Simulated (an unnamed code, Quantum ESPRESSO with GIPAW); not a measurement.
## 1H and 17O NMR of Mg3H4O5, calculated

Aim: the magnetic shielding tensor of every site in Mg3H4O5 and the field gradients at its nuclei.

Program: Quantum ESPRESSO with GIPAW 8.0dev (patched build). Level of theory: DFT, PBEsol, plane-wave PAW (pslibrary 1.0.0 recipes), scalar-relativistic, GIPAW; a patched development version of the program. Results are calculated unless marked as measured.

## Step 1: The starting structure

The structure is trigonal, space group P-3m1 (No. 164). Conventional cell: a = 3.112 Å, b = 3.112 Å, c = 12.768 Å, α = 90.00°, β = 90.00°, γ = 120.00°. Mg has 6 O at 2.08 to 2.17 Å nearest. Nearest to Mg lie 6 O at 2.08 Å. Nearest to O lie 6 Mg at 2.17 Å. O has 1 H at 0.97 Å and 3 Mg at 2.08 Å nearest. Nearest to H lie 1 O at 0.97 Å. Farther neighbours and most contacts between anions are not listed.

The cell is an entry of the Crystallography Open Database; it need not be the form that is stable at ambient conditions.

This structure had its atoms relaxed beforehand (DFT, PBEsol, plane-wave PAW (pslibrary 1.0.0 recipes), Quantum ESPRESSO with GIPAW), starting from the database entry, since shieldings follow bond lengths closely.

## Step 2: Self-consistent run

The shielding is a linear response of the occupied states, which this run provides. It is converged far beyond what an energy needs, since the response uses the wavefunctions themselves. No empty states are asked for: the response is solved without them. The mesh has a spacing of 0.34 Å⁻¹ at most. The PAW files were made with ld1.x from the pslibrary 1.0.0 recipes, with GIPAW reconstruction switched on.

Input file scf.in:

```
&control
  calculation = 'scf'
  prefix = 'x'
  outdir = './tmp/'
  pseudo_dir = './'
/
&system
  ibrav = 0
  nat = 12
  ntyp = 3
  ecutwfc = 65
  ecutrho = 390
  nbnd = 32
/
&electrons
  conv_thr = 1.0d-10
  mixing_beta = 0.7
  electron_maxstep = 100
/
ATOMIC_SPECIES
  Mg 24.305 Mg.pbesol-spnl-kjpaw_psl.1.0.0-gipaw.UPF
  O 15.999 O.pbesol-n-kjpaw_psl.1.0.0-gipaw.UPF
  H 1.008 H.pbesol-kjpaw_psl.1.0.0-gipaw.UPF
CELL_PARAMETERS angstrom
  3.11200000 0.00000000 0.00000000
  -1.55600000 2.69507106 0.00000000
  0.00000000 0.00000000 12.76800000
ATOMIC_POSITIONS crystal
  Mg 0.33333333 0.66666667 0.09562236
  Mg 0.66666667 0.33333333 0.90437764
  Mg 0.00000000 0.00000000 0.50000000
  O -0.00000000 -0.00000000 0.00000000
  O 0.66666667 0.33333333 0.17732121
  O 0.33333333 0.66666667 0.82267879
  O 0.66666667 0.33333333 0.58226557
  O 0.33333333 0.66666667 0.41773443
  H 0.66666667 0.33333333 0.25344165
  H 0.33333333 0.66666667 0.74655835
  H 0.66666667 0.33333333 0.65831026
  H 0.33333333 0.66666667 0.34168974
K_POINTS automatic
  7 7 2 0 0 0
```

On the command line:

```
$ mpirun -np 4 pw.x -nk 4 -in scf.in > scf.out
```

Output:

```text
using ibrav=0 with symmetry is DISCOURAGED, use correct ibrav instead

     bravais-lattice index     =            0
     lattice parameter (alat)  =       5.8808  a.u.
     unit-cell volume          =     722.6521 (a.u.)^3
     number of atoms/cell      =           12
     number of atomic types    =            3
     number of electrons       =        64.00
     number of Kohn-Sham states=           32
     kinetic-energy cutoff     =      65.0000  Ry
     charge density cutoff     =     390.0000  Ry
     scf convergence threshold =      1.0E-10
     mixing beta               =       0.7000
     number of iterations used =            8  plain     mixing
     Exchange-correlation= SLA-PW-PSX-PSC
                           (   1   4  10   8   0   0   0)
[...]
Mg               10.00    24.30500     Mg( 1.00)
     O                 6.00    15.99900     O ( 1.00)
     H                 1.00     1.00800     H ( 1.00)

     12 Sym. Ops., with inversion, found
[...]
number of k points=    16
[...]
Dense  grid:    93973 G-vectors     FFT dimensions: (  40,  40, 160)

     Smooth grid:    51063 G-vectors     FFT dimensions: (  32,  32, 125)

     Check: negative core charge=   -0.000017

     Initial potential from superposition of free atoms

     starting charge      63.9972, renormalised to      64.0000
     Starting wfcs are   39 randomized atomic wfcs

     Self-consistent Calculation

     iteration #  1     ecut=    65.00 Ry     beta= 0.70
     Davidson diagonalization with overlap
     ethr =  1.00E-02,  avg # of iterations =  2.0

     total energy              =    -631.13976362 Ry
     estimated scf accuracy    <       2.94227787 Ry

     iteration #  2     ecut=    65.00 Ry     beta= 0.70
     Davidson diagonalization with overlap
     ethr =  4.60E-03,  avg # of iterations =  5.8

     total energy              =    -632.28521217 Ry
     estimated scf accuracy    <       3.98112762 Ry

     iteration #  3     ecut=    65.00 Ry     beta= 0.70
     Davidson diagonalization with overlap
     ethr =  4.60E-03,  avg # of iterations =  2.6

     total energy              =    -631.99076763 Ry
     estimated scf accuracy    <       0.86591403 Ry

[...]
total energy              =    -632.93548159 Ry
[...]
iteration # 37     ecut=    65.00 Ry     beta= 0.70
     Davidson diagonalization with overlap
     ethr =  5.54E-13,  avg # of iterations =  2.8

     total energy              =    -632.93548159 Ry
     estimated scf accuracy    <          4.5E-10 Ry

     iteration # 38     ecut=    65.00 Ry     beta= 0.70
     Davidson diagonalization with overlap
     ethr =  5.54E-13,  avg # of iterations =  2.9

     End of self-consistent calculation
     [one-electron energies left out]

!    total energy              =    -632.93548159 Ry
     total all-electron energy =     -1955.100430 Ry
     estimated scf accuracy    <          7.5E-11 Ry

     The total energy is the sum of the following terms:
     one-electron contribution =    -453.13835949 Ry
     hartree contribution      =     243.95511329 Ry
     xc contribution           =     -92.11679825 Ry
     ewald contribution        =    -242.70819092 Ry
     one-center paw contrib.   =     -88.92724621 Ry

     convergence has been achieved in  38 iterations
[...]
JOB DONE.
```

The job ended after 74 s (4 MPI ranks of Arm Neoverse V1, shared host; peak memory 0.57 GiB; 4.9 min of CPU time).

It converged in 38 cycles to an estimated accuracy of 7e-11 Ry, on 16 irreducible k-points.

## Step 3: GIPAW: job nmr

A uniform field breaks periodicity, so gipaw.x applies it as a wave of small q and takes the limit. It solves for the first-order states, builds the induced current and gets the field at each nucleus by Biot–Savart; the PAW spheres add what the smooth waves miss near the nuclei. pawproj makes the reconstruction use the PAW data sets' own projectors.

Input file nmr.in:

```
&inputgipaw
  job = 'nmr'
  prefix = 'x'
  tmp_dir = './tmp/'
  restart_mode = 'from_scratch'
  verbosity = 'low'
  q_gipaw = 0.01
  spline_ps = .true.
  conv_threshold = 1.0d-11
  use_nmr_macroscopic_shape = .false.
  pawproj(1) = .true.
  pawproj(2) = .true.
  pawproj(3) = .true.
/
```

On the command line:

```
$ mpirun -np 4 gipaw.x -in nmr.in > nmr.out
```

Output:

```text
[banner, memory and clock lines left out]
[a note of our patched build left out]

     Parallelizing q-star over 1 images

     IMPORTANT: XC functional enforced from input :
     Exchange-correlation= PBESOL
                           (   1   4  10   8   0   0   0)
     Any further DFT definition will be discarded
     Please, verify this is what you really want

     Check: negative core charge=   -0.000017
[...]
projs nearly linearly dependent: l=0  n1,n2= 1, 2  s=  0.99970544
[...]
WARNING: some symmetry operations do not permute x, y and z, so the susceptibility and the shape term are
     wrong: all shieldings move alike (in wurtzite BN nosym gave 13 and 6 ppm more at 3 and 6 points an axis).
     Run pw.x with nosym, and raise the mesh until the susceptibility stays

     alpha_pv=    143.7472 eV

     spline_ps is .false., expect some extrapolation errors

     q-space interpolation up to    78.00 Rydberg

     GIPAW job: nmr
     NMR macroscopic correction: no
[...]
Computing the magnetic susceptibility     isolve=0    ethr=  0.1000E-10
     Starting from scratch
     k-point #    1 of    16      pool #  1    cpu time:       0.7
[...]
End of magnetic susceptibility calculation

     f-sum rule (1st term):
           -50.4286          0.0000          0.0000
             0.0000        -50.4286         -0.0000
             0.0000          0.0000        -50.5566

     f-sum rule (2nd term):
            -1.2574          0.0000          0.0000
             0.0000         -1.2574          0.0000
             0.0000          0.0000         -1.1239

     f-sum rule (should be   -51.6800):
           -51.6860          0.0000          0.0000
             0.0000        -51.6860         -0.0000
             0.0000          0.0000        -51.6805

[... susceptibilities left out ...]
     Contributions to the NMR chemical shifts: -------------------------------

     Macroscopic shape contribution in ppm:                    0.00
             0.0000          0.0000          0.0000
             0.0000          0.0000          0.0000
             0.0000          0.0000          0.0000

     Core contribution in ppm:

     Atom  1  Mg  pos: ( -0.000000  0.577350  0.392322)  core sigma:         412.20
     Atom  2  Mg  pos: (  0.500000  0.288675  3.710506)  core sigma:         412.20
     Atom  3  Mg  pos: (  0.000000  0.000000  2.051414)  core sigma:         412.20
     Atom  4  O   pos: (  0.000000  0.000000  0.000000)  core sigma:         270.50
     Atom  5  O   pos: (  0.500000  0.288675  0.727518)  core sigma:         270.50
     Atom  6  O   pos: ( -0.000000  0.577350  3.375309)  core sigma:         270.50
     Atom  7  O   pos: (  0.500000  0.288675  2.388935)  core sigma:         270.50
     Atom  8  O   pos: ( -0.000000  0.577350  1.713892)  core sigma:         270.50
     Atom  9  H   pos: (  0.500000  0.288675  1.039827)  core sigma:           0.00
     Atom 10  H   pos: ( -0.000000  0.577350  3.063000)  core sigma:           0.00
     Atom 11  H   pos: (  0.500000  0.288675  2.700934)  core sigma:           0.00
     Atom 12  H   pos: ( -0.000000  0.577350  1.401894)  core sigma:           0.00

     Bare contribution in ppm:

     Atom  1  Mg  pos: ( -0.000000  0.577350  0.392322)  bare sigma:          93.26
[...]
Atom  2  Mg  pos: (  0.500000  0.288675  3.710506)  bare sigma:          93.26
[...]
Atom  3  Mg  pos: (  0.000000  0.000000  2.051414)  bare sigma:          93.02
[...]
Atom  4  O   pos: (  0.000000  0.000000  0.000000)  bare sigma:          51.17
[...]
Atom  5  O   pos: (  0.500000  0.288675  0.727518)  bare sigma:          65.48
[...]
Atom  6  O   pos: ( -0.000000  0.577350  3.375309)  bare sigma:          65.48
[...]
Atom  7  O   pos: (  0.500000  0.288675  2.388935)  bare sigma:          66.16
[...]
Atom  8  O   pos: ( -0.000000  0.577350  1.713892)  bare sigma:          66.16
[...]
Atom  9  H   pos: (  0.500000  0.288675  1.039827)  bare sigma:          20.65
[...]
Atom 10  H   pos: ( -0.000000  0.577350  3.063000)  bare sigma:          20.65
[...]
Atom 11  H   pos: (  0.500000  0.288675  2.700934)  bare sigma:          20.96
[...]
Atom 12  H   pos: ( -0.000000  0.577350  1.401894)  bare sigma:          20.96
[...]
Diamagnetic contribution in ppm:

     Atom  1  Mg  pos: ( -0.000000  0.577350  0.392322)  dia sigma:         168.49
[...]
Atom  2  Mg  pos: (  0.500000  0.288675  3.710506)  dia sigma:         168.49
[...]
Atom  3  Mg  pos: (  0.000000  0.000000  2.051414)  dia sigma:         168.56
[...]
Atom  4  O   pos: (  0.000000  0.000000  0.000000)  dia sigma:          17.58
[...]
Atom  5  O   pos: (  0.500000  0.288675  0.727518)  dia sigma:          17.99
[...]
Atom  6  O   pos: ( -0.000000  0.577350  3.375309)  dia sigma:          17.99
[...]
Atom  7  O   pos: (  0.500000  0.288675  2.388935)  dia sigma:          18.01
[...]
Atom  7  O   pos: (  0.500000  0.288675  2.388935)  para sigma:          93.42
[...]
Atom  8  O   pos: ( -0.000000  0.577350  1.713892)  para sigma:          93.42
[...]
Atom  9  H   pos: (  0.500000  0.288675  1.039827)  para sigma:           0.00
[...]
Atom 10  H   pos: ( -0.000000  0.577350  3.063000)  para sigma:           0.00
[...]
Atom 11  H   pos: (  0.500000  0.288675  2.700934)  para sigma:           0.00
[...]
Atom 12  H   pos: ( -0.000000  0.577350  1.401894)  para sigma:           0.00
[...]
Paramagnetic US occ-occ contribution in ppm:

     Atom  1  Mg  pos: ( -0.000000  0.577350  0.392322)  para_oo sigma:          -1.06
[...]
Atom  2  Mg  pos: (  0.500000  0.288675  3.710506)  para_oo sigma:          -1.06
[...]
Atom  3  Mg  pos: (  0.000000  0.000000  2.051414)  para_oo sigma:          -1.13
[...]
Atom  4  O   pos: (  0.000000  0.000000  0.000000)  para_oo sigma:          -2.17
[...]
Atom  5  O   pos: (  0.500000  0.288675  0.727518)  para_oo sigma:          -1.06
[...]
Atom  6  O   pos: ( -0.000000  0.577350  3.375309)  para_oo sigma:          -1.06
[...]
Atom  7  O   pos: (  0.500000  0.288675  2.388935)  para_oo sigma:          -1.06
[...]
Atom  8  O   pos: ( -0.000000  0.577350  1.713892)  para_oo sigma:          -1.06
[...]
Atom  9  H   pos: (  0.500000  0.288675  1.039827)  para_oo sigma:           0.00
[...]
Atom 10  H   pos: ( -0.000000  0.577350  3.063000)  para_oo sigma:           0.00
[...]
Atom 11  H   pos: (  0.500000  0.288675  2.700934)  para_oo sigma:           0.00
[...]
Atom 12  H   pos: ( -0.000000  0.577350  1.401894)  para_oo sigma:           0.00
[...]
Paramagnetic US L_R Q_R contribution in ppm:

     Atom  1  Mg  pos: ( -0.000000  0.577350  0.392322)  para_lq sigma:        -364.19
[...]
Atom  2  Mg  pos: (  0.500000  0.288675  3.710506)  para_lq sigma:        -364.19
[...]
Atom  3  Mg  pos: (  0.000000  0.000000  2.051414)  para_lq sigma:        -363.19
[...]
Atom  4  O   pos: (  0.000000  0.000000  0.000000)  para_lq sigma:        -213.89
[...]
Atom  5  O   pos: (  0.500000  0.288675  0.727518)  para_lq sigma:        -210.20
[...]
Atom  6  O   pos: ( -0.000000  0.577350  3.375309)  para_lq sigma:        -210.20
[...]
Atom  7  O   pos: (  0.500000  0.288675  2.388935)  para_lq sigma:        -209.83
[...]
Atom  8  O   pos: ( -0.000000  0.577350  1.713892)  para_lq sigma:        -209.83
[...]
Atom  9  H   pos: (  0.500000  0.288675  1.039827)  para_lq sigma:           0.00
[...]
Atom 10  H   pos: ( -0.000000  0.577350  3.063000)  para_lq sigma:           0.00
[...]
Atom 11  H   pos: (  0.500000  0.288675  2.700934)  para_lq sigma:           0.00
[...]
Atom 12  H   pos: ( -0.000000  0.577350  1.401894)  para_lq sigma:           0.00
[...]
Total NMR chemical shifts in ppm: ---------------------------------------
     (adopting the Simpson convention for anisotropy and asymmetry)-----------

     Atom  1  Mg  pos: ( -0.000000  0.577350  0.392322)  Total sigma:         535.83
           538.4095          0.0000         -0.0000
             0.0000        538.4095          0.0000
            -0.0000         -0.0000        530.6839

     Mg      1    anisotropy:     -7.73    eta:    0.0000
[...]
Atom  2  Mg  pos: (  0.500000  0.288675  3.710506)  Total sigma:         535.83
[... its tensor is left out ...]
     Atom  3  Mg  pos: (  0.000000  0.000000  2.051414)  Total sigma:         537.73
           542.5753         -0.0000          0.0000
            -0.0000        542.5753          0.0000
            -0.0000          0.0000        528.0297

     Mg      3    anisotropy:    -14.55    eta:    0.0000
[...]
Atom  4  O   pos: (  0.000000  0.000000  0.000000)  Total sigma:         187.59
           193.5357         -0.0000          0.0000
            -0.0000        193.5357         -0.0000
             0.0000         -0.0000        175.7034

     O       4    anisotropy:    -17.83    eta:    0.0000
[...]
Atom  5  O   pos: (  0.500000  0.288675  0.727518)  Total sigma:         234.75
           226.3609          0.0000         -0.0000
             0.0000        226.3609          0.0000
             0.0000         -0.0000        251.5156

     O       5    anisotropy:     25.15    eta:    0.0000
[...]
Atom  6  O   pos: ( -0.000000  0.577350  3.375309)  Total sigma:         234.75
[... its tensor is left out ...]
     Atom  7  O   pos: (  0.500000  0.288675  2.388935)  Total sigma:         237.19
           228.4161         -0.0000         -0.0000
            -0.0000        228.4161          0.0000
             0.0000         -0.0000        254.7396

     O       7    anisotropy:     26.32    eta:    0.0000
[...]
Atom  8  O   pos: ( -0.000000  0.577350  1.713892)  Total sigma:         237.19
[... its tensor is left out ...]
     Atom  9  H   pos: (  0.500000  0.288675  1.039827)  Total sigma:          21.68
            15.5645          0.0000          0.0000
             0.0000         15.5645         -0.0000
             0.0000         -0.0000         33.9095

     H       9    anisotropy:     18.34    eta:    0.0000
[...]
Atom 10  H   pos: ( -0.000000  0.577350  3.063000)  Total sigma:          21.68
[... its tensor is left out ...]
     Atom 11  H   pos: (  0.500000  0.288675  2.700934)  Total sigma:          22.00
            15.9195          0.0000          0.0000
             0.0000         15.9195         -0.0000
             0.0000         -0.0000         34.1470

     H      11    anisotropy:     18.23    eta:    0.0000
[...]
Atom 12  H   pos: ( -0.000000  0.577350  1.401894)  Total sigma:          22.00
[... its tensor is left out ...]
```

Wall time 9.2 min (4 MPI ranks); peak memory 0.43 GiB.

The f-sum rule is met to 0.0060 of 51.7 (0.01 %). Converged shieldings require that this miss be small, but a small miss does not prove them. gipaw.x warns that with these symmetry operations the susceptibility and the shape term are unreliable; the other terms are not touched.

From the symmetric part of each tensor, with principal values σ11 ≤ σ22 ≤ σ33: σ_iso is their mean, the span is σ33 − σ11 and the skew 3(σ_iso − σ22)/span. (gipaw.x prints an anisotropy in another convention.)

```
 site  atom no.  atoms in cell  σ_iso (ppm)  span (ppm)   skew
Mg(1)         1              2        535.8         7.7  -1.00
Mg(2)         3              1        537.7        14.5  -1.00
 O(1)         4              1        187.6        17.8  -1.00
 O(2)         5              2        234.7        25.2   1.00
 O(3)         7              2        237.2        26.3   1.00
 H(1)         9              2        21.68       18.34   1.00
 H(2)        11              2        22.00       18.23   1.00
```

The macroscopic shape term is switched off. For a spherical sample the valence susceptibility of this run would add about 8 ppm to every site, a rough estimate, since the susceptibility converges slowly and lacks part of the PAW terms, above all in hexagonal and trigonal cells. Differences within the crystal don't depend on it, but shieldings of different compounds can't be compared to better than a few ppm without it.

An axis of order three or more runs through Mg(1), Mg(2), O(1), O(2), O(3) and H(1), so two principal values coincide and the skew is ±1. In this run the largest span is that of O(3) (site symmetry 3m), with principal values 228.4, 228.4 and 254.7 ppm. On O(2) the most shielded direction lies along its short bond to H: a field along the bond can't mix the bonding orbital with those across it, so the paramagnetic term is smallest there. On O(3) the most shielded direction lies along its short bond to H: a field along the bond can't mix the bonding orbital with those across it, so the paramagnetic term is smallest there.

(Continued in part 2 of 2.)

[Banner, clock, file and message-heading lines were taken out of the pw.x and gipaw.x logs.]

[Logs are printed without paths, hosts, clocks, repeated set-up lines and the standing remarks that a program may print on its own settings, such as how far it seeks lower states.]

[Hosts, paths, dates, database ids (printed as entryN), source tags and the programs' standing remarks are cut or masked in the printed files.]

[Where no reference line passes its bar on scatter, no shift is given, so a measured shift of this compound may stand uncompared.]
